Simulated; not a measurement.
**delafossite-structured CrPdO2**

The computed numbers are results of PBE+U (U_eff = 3.7 eV on Cr 3d), scalar-relativistic (collinear spin) in a plane-wave PAW code at 420 eV, 12×12×12 k-mesh, Gaussian smearing of 0.05 eV. The datasets are the program's generated set soft_2.

```
Pd Cr O
1.0
     1.49906    0.86548    6.03796
    -1.49906    0.86548    6.03796
     0.00000   -1.73097    6.03796
Pd Cr O
1 1 2
Direct
  0.00000 0.00000 0.00000
  0.50000 0.50000 0.50000
  0.11132 0.11132 0.11132
  0.88868 0.88868 0.88868
```

The start was a prototype's sites filled with these elements, not a measured cell.

Magnetic state: ferromagnetic, site spin moments Pd -0.08; Cr 2.50 μB.

Path: Γ–T–H2 | H0–L–Γ–S0 | S2–F–Γ, with Γ = (0.000, 0.000, 0.000), T = (0.500, 0.500, 0.500), H2 = (0.820, 0.180, 0.500), H0 = (0.500, -0.180, 0.180), L = (0.500, 0.000, 0.000), S0 = (0.340, -0.340, 0.000), S2 = (0.660, 0.000, 0.340), F = (0.500, 0.000, 0.500) in reciprocal vectors of the calculation's cell.

**Question.** Is it a metal or an insulator, and if it has a gap, where are the band edges on this path?

**Answer.** A metal: bands cross the Fermi level.

Bands as a text map, energy in eV from the Fermi level (dashes), each leg drawn with the same width, + spin up, o spin down, # both:
```
  2.86 |+++o+++++#o o       o++++###++++++ o       +++  o +  ++
  2.57 |  o     + +#+++++++++oo o   #     # ++++++++++++ ooo#  
  2.29 |oo       +  +        ++#++++ ooooo +++               oo
  2.00 |          ++                                    +  +   
  1.71 |                                                 ++    
  1.43 |                                                       
  1.14 |                                                       
  0.86 |                    ++++                               
  0.57 |            ++++++##oooo#            +++++++++++       
  0.29 |            oooooo                  +ooooooooooo+      
  0.00 |-------------------------+----------o-----------o------
 -0.29 |           +             o                       +     
 -0.57 |      ###+ o         +###+         +         +###o     
 -0.86 |   +##  o##+        #o   o++       o        +o   #     
 -1.14 | ##o      #o#+    ++#######o##   ++++++    #o    +#+++ 
 -1.43 |#   +++++  # o######+    ++##########oo################
 -1.71 | +++     #+ ##ooo#ooo####ooo#+   +  ++####o       o#++ 
 -2.00 |++++    #  +o ####+++++++++o #+++#+++#####oooooooo++#++
 -2.29 |oooo######+#++##+o++      ++###o##++#+####+++   ++ ###o
 -2.57 |##+     ++####   +# ++++++++  ### #### +++#+++++   ++##
 -2.86 |  o#+++++ #+ +    +#+        o   o         #+    ++ oo 
 -3.14 |++++####      ++++  #     +##++++## ++++++++o++++ o##++
 -3.43 |+       ##           ##+##ooo##+#+ #        +#o oo#oo#+
 -3.71 |o#o     + o            o  o++  o ++o#       o#####+++ o
 -4.00 |  +#    ## o      ooo   oo++oo   o+ oooooo##+o++++ +o  
 -4.29 |oooo####  #+#####oooo####++  +ooo+o+ ##+++  o+    +o+oo
 -4.57 |++++#   o##oo ++++++#    #oo+ +++  o+++##ooo#ooooo   ++
 -4.86 |oooooooo++o###     o+++++++ooooooo#oo    #+++     o#ooo
        Γ      T      HH       L       Γ       SS      F      Γ
```

With a Hubbard U or exact exchange the result depends on the state in which the open shell ends, and a lower one can't be excluded. Site moments are of spin, integrated over atomic spheres.

Cost: the run behind this (4 atoms in its input, 2 SCF iterations) took 71 s (wall time) on 2 threads of Arm Neoverse V2, with a peak memory of 1.5 GiB. The command was `dft run input.yaml --threads 2 --pin off --max-ram 2662MiB --backend cpu --events-out ev --progress --plain --runs-dir out`. The host was shared with other jobs. The program was a development build.
